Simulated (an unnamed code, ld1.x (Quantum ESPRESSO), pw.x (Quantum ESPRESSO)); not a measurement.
**Equation-of-state test of one ultrasoft potential (rhenium)**

Re, ultrasoft, made with ld1.x (Quantum ESPRESSO) 7.5 (PBE, scalar-relativistic). Core [Kr] 4d10 4f14, reference 5s2 5p6 5d5 6s2 6p0. Waves: 5s (bound): rcut 1.65, rcutus 1.75 bohr; 6s (bound): rcut 1.65, rcutus 1.75 bohr; 5p (bound): rcut 2.25, rcutus 2.40 bohr; 6p (bound, empty): rcut 2.25, rcutus 2.40 bohr; 5d (bound): rcut 1.55, rcutus 2.10 bohr; 5d channel at 2.55 Ry: rcut 1.55, rcutus 2.10 bohr. Local part: all-electron potential smoothed inside 1.95 bohr (lloc = -1). Core correction: Bessel-smoothed model core inside 1.85 bohr. Augmentation charge: PSQ, inside the norm-conserving radii.

Atomic tests: cutoffs needed: 30 Ry and 40 Ry (the cutoffs (Ry, on a coarse ladder) from which the occupation-weighted sum of valence levels, in a spherical-Bessel basis at the reference potential, stays within 10 and 1 mRy of its value at 400 Ry); ghost test: no extra level below or beside the all-electron valence levels (s, p, d, f tested) (spherical-Bessel basis up to 400 Ry, 20 bohr box); configuration tests: 1 of 7 tests not solved or not reliable.

Crystal test: diamond Re in pw.x 7.5, no spin, 8³ k-points, Fermi–Dirac smearing 0.01 Ry, cutoffs 50/400 Ry. The lattice is a test structure that the element need not adopt, and mesh and smearing are coarse.

pw.x input:

```
&control
  calculation='scf', prefix='x', pseudo_dir='./', outdir='./tmp', tstress=.true., disk_io='low'
/
&system
  ibrav=0, nat=2, ntyp=1, ecutwfc=50, ecutrho=400, nbnd=24,
  occupations='smearing', smearing='fd', degauss=0.01
/
&electrons
  conv_thr=1e-09, mixing_beta=0.4, electron_maxstep=70
/
ATOMIC_SPECIES
Re 1.0 Re.UPF
CELL_PARAMETERS angstrom
  0.00000000 2.82665864 2.82665864
  2.82665864 0.00000000 2.82665864
  2.82665864 2.82665864 0.00000000
ATOMIC_POSITIONS crystal
Re 0.0000 0.0000 0.0000
Re 0.2500 0.2500 0.2500
K_POINTS automatic
8 8 8 0 0 0
```

```bash
pw.x < Re.scf.in > Re.scf.out
```

How does the run end?

It converges; the pressure is -2.42 GPa against -0.13 GPa from all-electron LAPW. Atomic configuration tests: 1 of 7 tests not solved or not reliable. The log shows:

```
     scf convergence threshold =      1.0E-09
     Exchange-correlation= PBE
     number of k points=    29  Fermi-Dirac smearing, width (Ry)=  0.0100
     iteration #  1     ecut=    50.00 Ry     beta= 0.40
     total energy              =    -326.39940702 Ry
     estimated scf accuracy    <       0.06622604 Ry
     iteration #  2     ecut=    50.00 Ry     beta= 0.40
     total energy              =    -326.39669527 Ry
     estimated scf accuracy    <       0.01877773 Ry
     iteration #  3     ecut=    50.00 Ry     beta= 0.40
     total energy              =    -326.39814492 Ry
     estimated scf accuracy    <       0.00051269 Ry
     iteration #  4     ecut=    50.00 Ry     beta= 0.40
     total energy              =    -326.39837611 Ry
     estimated scf accuracy    <       0.00011794 Ry
     iteration #  5     ecut=    50.00 Ry     beta= 0.40
     total energy              =    -326.39840121 Ry
     estimated scf accuracy    <       0.00000412 Ry
     iteration #  6     ecut=    50.00 Ry     beta= 0.40
     total energy              =    -326.39840411 Ry
     estimated scf accuracy    <       0.00000041 Ry
     iteration #  7     ecut=    50.00 Ry     beta= 0.40
     total energy              =    -326.39840418 Ry
     estimated scf accuracy    <       0.00000023 Ry
     iteration #  8     ecut=    50.00 Ry     beta= 0.40
     total energy              =    -326.39840425 Ry
     estimated scf accuracy    <       0.00000001 Ry
     iteration #  9     ecut=    50.00 Ry     beta= 0.40
     the Fermi energy is    13.8264 ev
!    total energy              =    -326.39840426 Ry
     estimated scf accuracy    <          9.1E-10 Ry
     smearing contrib. (-TS)   =      -0.00620398 Ry
     The total energy is F=E-TS. E is the sum of the following terms:
     one-electron contribution =    -134.44459207 Ry
     hartree contribution      =      74.28278270 Ry
     xc contribution           =     -39.32700294 Ry
     ewald contribution        =    -226.90338797 Ry
     convergence has been achieved in   9 iterations
          total   stress  (Ry/bohr**3)                   (kbar)     P=      -24.21
```

Time and hardware: one of the runs behind this took 2.2 s on one thread of Arm Neoverse V1. The machine was shared, so the time is rough.
